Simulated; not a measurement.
Cell size: O started on a P site in zincblende GaP, PBEsol

Calculated with an electronic-structure code (density functional theory, PAW, plane waves); no spin–orbit coupling unless a column names it. The same defect in supercells of different size, relaxed with PBEsol. Formation energies against the elements, Fermi level at the valence top; assumed dielectric constant 11.1. The cell of about 128 atoms has the shape of the primitive cell, so its k point is another point of the crystal's zone.

```tsv
charge	atoms	k point	without corrections (eV)	monopole (eV)	alignment (eV)	corrected (eV)	moment (μB)	wall time, shared host (relaxation)
+1	64	(¼, ¼, ¼)	-1.13	0.17	-0.02	-0.98	0 (no spin)	7.7 s on NVIDIA H100
+1	128	(¼, ¼, ¼)	-1.24	0.14	-0.04	-1.14	0 (no spin)	36 s on NVIDIA H100
```

How far do the cells differ, before and after the corrections?

q = +1: 0.11 eV before, 0.16 eV after. What remains can come from the overlap of the defect's states with their images, strain, the one k point and ends in slightly different structures.
